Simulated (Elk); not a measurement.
## Structure and magnetism of virtual metals along a row

Elk 11.2.3 (with local patches), all-electron APW+lo under PBE, scalar-relativistic bands without spin–orbit coupling, R·Kmax = 7.5, k spacing 0.17 Å⁻¹, smearing 0.05 to 0.08 eV. Each row is a metal of one kind of atom with the nuclear charge Z (fractional values are virtual atoms), in bcc, fcc and hcp (c/a = 1.62) at the volume given, which was set and not relaxed, so trends mix Z with V. N(EF) comes from the interpolated density of states. Between Z = 23.5 and 28.9 each structure takes the lower of its ferromagnetic and non-magnetic solutions, and antiferromagnetic order, which Cr and Mn prefer, wasn't tried; elsewhere spin is left out. Energies are extrapolated to zero smearing and carry up to 10 meV/atom of mesh noise.

```json
{"Z": "19.46", "V (Å³/atom)": "55.67", "fcc − bcc (meV/atom)": "1", "hcp − bcc (meV/atom)": "3", "moment bcc (μB)": "–", "moment fcc (μB)": "–", "N(EF) bcc (states/eV)": "0.88", "sphere radius (bohr)": "2.60"}
{"Z": "21.00", "V (Å³/atom)": "24.73", "fcc − bcc (meV/atom)": "-56", "hcp − bcc (meV/atom)": "-98", "moment bcc (μB)": "–", "moment fcc (μB)": "–", "N(EF) bcc (states/eV)": "2.49", "sphere radius (bohr)": "2.60"}
{"Z": "22.00", "V (Å³/atom)": "17.40", "fcc − bcc (meV/atom)": "-53", "hcp − bcc (meV/atom)": "?", "moment bcc (μB)": "–", "moment fcc (μB)": "–", "N(EF) bcc (states/eV)": "2.40", "sphere radius (bohr)": "2.54"}
{"Z": "23.22", "V (Å³/atom)": "13.10", "fcc − bcc (meV/atom)": "327", "hcp − bcc (meV/atom)": "?", "moment bcc (μB)": "–", "moment fcc (μB)": "–", "N(EF) bcc (states/eV)": "1.56", "sphere radius (bohr)": "2.31"}
{"Z": "27.47", "V (Å³/atom)": "10.87", "fcc − bcc (meV/atom)": "-162", "hcp − bcc (meV/atom)": "-172", "moment bcc (μB)": "1.24", "moment fcc (μB)": "?", "N(EF) bcc (states/eV)": "2.04", "sphere radius (bohr)": "2.17"}
{"Z": "28.67", "V (Å³/atom)": "10.21", "fcc − bcc (meV/atom)": "-51", "hcp − bcc (meV/atom)": "-32", "moment bcc (μB)": "0.00", "moment fcc (μB)": "0.00", "N(EF) bcc (states/eV)": "0.40", "sphere radius (bohr)": "2.12"}
{"Z": "29.00", "V (Å³/atom)": "12.55", "fcc − bcc (meV/atom)": "-40", "hcp − bcc (meV/atom)": "-28", "moment bcc (μB)": "–", "moment fcc (μB)": "–", "N(EF) bcc (states/eV)": "0.34", "sphere radius (bohr)": "2.28"}
{"Z": "29.67", "V (Å³/atom)": "12.41", "fcc − bcc (meV/atom)": "-12", "hcp − bcc (meV/atom)": "-32", "moment bcc (μB)": "–", "moment fcc (μB)": "–", "N(EF) bcc (states/eV)": "0.19", "sphere radius (bohr)": "2.27"}
{"Z": "30.54", "V (Å³/atom)": "16.20", "fcc − bcc (meV/atom)": "-63", "hcp − bcc (meV/atom)": "-31", "moment bcc (μB)": "–", "moment fcc (μB)": "–", "N(EF) bcc (states/eV)": "0.36", "sphere radius (bohr)": "2.48"}
{"Z": "32.00", "V (Å³/atom)": "19.00", "fcc − bcc (meV/atom)": "-8", "hcp − bcc (meV/atom)": "-9", "moment bcc (μB)": "–", "moment fcc (μB)": "–", "N(EF) bcc (states/eV)": "0.51", "sphere radius (bohr)": "2.60"}
```

**Question.** Give the missing entry: row "22.00", column "hcp − bcc (meV/atom)".

**Answer.** -110.

**Question.** Give the missing entry: row "27.47", column "moment fcc (μB)".

**Answer.** 1.20.

**Question.** What belongs in the row "23.22", column "hcp − bcc (meV/atom)"?

**Answer.** 381.

Time and hardware: 36 timed runs behind this needed 9.5 s to 7.5 min of wall time each (median 24 s), on one thread of various Arm Neoverse and Intel Xeon processors. Launch command: `OMP_NUM_THREADS=1 elk`. The hosts were shared with other jobs.
